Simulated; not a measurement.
**PaSb (rocksalt): a single-point run**

The task is a single-point run on PaSb (rocksalt). The structure is shown as the input types it.

Method: DFT PBE+U, scalar-relativistic, plane waves, PAW.

4 further runs of the same task are left out: 3 that didn't finish, 1 set aside as unsound or not needed.

## (1) The starting structure

It takes space group Fm-3m (No. 225, cubic). Conventional cell: a = 6.291 Å, b = 6.291 Å, c = 6.291 Å, α = 90.00°, β = 90.00°, γ = 90.00°. Around Pa (site symmetry m-3m) lie 6 Sb at 3.15 Å. Sb (site symmetry m-3m) has 6 Pa at 3.15 Å as nearest neighbours.

As a file:

```cif
data_structure
_symmetry_space_group_name_H-M 'P 1'
_symmetry_Int_Tables_number 1
_cell_length_a 4.4483
_cell_length_b 4.4483
_cell_length_c 4.4483
_cell_angle_alpha 60.000
_cell_angle_beta 60.000
_cell_angle_gamma 60.000
_cell_volume 62.24
loop_
_atom_site_label
_atom_site_type_symbol
_atom_site_fract_x
_atom_site_fract_y
_atom_site_fract_z
_atom_site_occupancy
Pa1 Pa 0.50000 0.50000 0.50000 1
Sb1 Sb 0.00000 0.00000 0.00000 1
```

## (2) The calculation

Input file input.yaml:

```yaml
crystal:
  lattice:
    - [0.0, 3.145436489, 3.145436489]
    - [3.145436489, 0.0, 3.145436489]
    - [3.145436489, 3.145436489, 0.0]
  atoms:
    - { symbol: Pa, position: [0.5, 0.5, 0.5], spin: 2.0 }
    - { symbol: Sb, position: [0.0, 0.0, 0.0] }
basis:
  ecutwfc: "50 eV"
  ecutrho_ratio: 4
kpoints:
  mp_grid: { grid: [8, 8, 8] }
hamiltonian:
  xc: pbe
  hubbard: { sites: [{ species: Pa, l: f, u_eff: 3.0 }] }
scf:
  occupations: { method: gaussian, width: 0.05 }
  max_iter: 100
output:
  forces: true
  stress: true
magnetization:
  spin_polarized: true
```

The run is started by

```sh
> dft run input.yaml --threads 2 --pin off --max-ram 3072MiB --backend cpu --events-out ev --progress --plain --runs-dir out
```

What happens when this is run?

This run ends as converged, with warnings (cutoff below recommended, filled band counts differ across k points, seeded moment not kept). It gives a pressure of -93 GPa, which is large.

The suspect setting: basis.ecutwfc is 50 eV. With so few plane waves the basis is incomplete by a wide margin. The potentials' recommended cutoff is 420 eV.

The test: set basis.ecutwfc to 420.

Of two timed runs behind this (inputs of 2 atoms), the shorter needed 1.4 s of wall time and the longer 26 s, on 2 threads of Arm Neoverse V2. The hosts were shared, so the times are rough. The program was a development build.
